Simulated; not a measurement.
## LuGe₂ (AlB2-type structure)

Level of theory: DFT, PBE, scalar-relativistic, no spin polarisation; plane waves to 420 eV with PAW datasets, Γ-centred 10×10×8 mesh, 0.05 eV Gaussian smearing; PAW files: the program's generated set soft_2.

```cif
data_structure
_symmetry_space_group_name_H-M 'P 1'
_symmetry_Int_Tables_number 1
_cell_length_a 4.4010
_cell_length_b 4.4010
_cell_length_c 3.7587
_cell_angle_alpha 90.000
_cell_angle_beta 90.000
_cell_angle_gamma 120.000
_cell_volume 63.05
loop_
_atom_site_label
_atom_site_type_symbol
_atom_site_fract_x
_atom_site_fract_y
_atom_site_fract_z
_atom_site_occupancy
Lu1 Lu 0.00000 0.00000 0.00000 1
Ge1 Ge 0.33333 0.66667 0.50000 1
Ge2 Ge 0.66667 0.33333 0.50000 1
```

This is a trial structure made by placing the elements on a prototype's sites, so it needn't be the stable form.

The geometry was relaxed with PBE and stays fixed; the gap of the first row includes a band path, the others are on their meshes. A negative pressure means that the level wants a smaller cell.

```
 level           k-mesh  gap (eV)  P (GPa)  f electrons (Löwdin)  rough cost (core-min)
   PBE          10×10×8     metal      0.0                 13.99                      –
r²SCAN  10×10×8, 500 eV     metal     -2.2                 13.99                    0.5
```

(1) One more run on this cell gave a gap of zero (metallic), a pressure of -6.0 GPa. Which level was it?
A. PBE with spin–orbit coupling (10×10×8)
B. HSE06 (6×6×6)
C. LDA (10×10×8)
D. PBEsol (10×10×8)

(2) One more run on this cell gave a gap of zero (metallic), a pressure of -3.5 GPa. Which level was it?
A. PBE with spin–orbit coupling (10×10×8)
B. HSE06 (6×6×6)
C. LDA (10×10×8)
D. PBEsol (10×10×8)

Answers:

(1) C.

(2) D.

The levels offered and not asked for:
```
                       level   k-mesh  gap (eV)  P (GPa)  f electrons (Löwdin)  rough cost (core-min)
                       HSE06    6×6×6     metal     -0.4                 14.00                    2.4
PBE with spin–orbit coupling  10×10×8     metal     -0.1                 13.99                    1.8
```

**Reading the ladder.**

To first order a pressure P at this geometry moves the equilibrium volume by ΔV/V ≈ P/B0, with B0 = 70 GPa from PBE's equation of state: r²SCAN −2.16/69.7 = −3.1 %, about 20.4 Å³/atom; PBEsol −3.50/69.7 = −5.0 %, about 20.0 Å³/atom; LDA −5.95/69.7 = −8.5 %, about 19.2 Å³/atom; HSE06 −0.44/69.7 = −0.6 %, about 20.9 Å³/atom (from 21.02). These are estimates, not relaxations, and those over 6 % overshoot where the cell shrinks, since it stiffens.

The pressures rise from LDA over PBEsol to PBE. The gradient terms favour an uneven density and so weaken the binding; PBEsol's are smaller than PBE's, and LDA has none.

The cell is a metal with an odd number of electrons, and spin polarisation wasn't tried.

The hybrid's mesh is coarser. The hybrid's pressure is less tightly converged. Pressures are a third of the stress tensor's trace; costs are rough, on shared cores (Arm Neoverse V2).
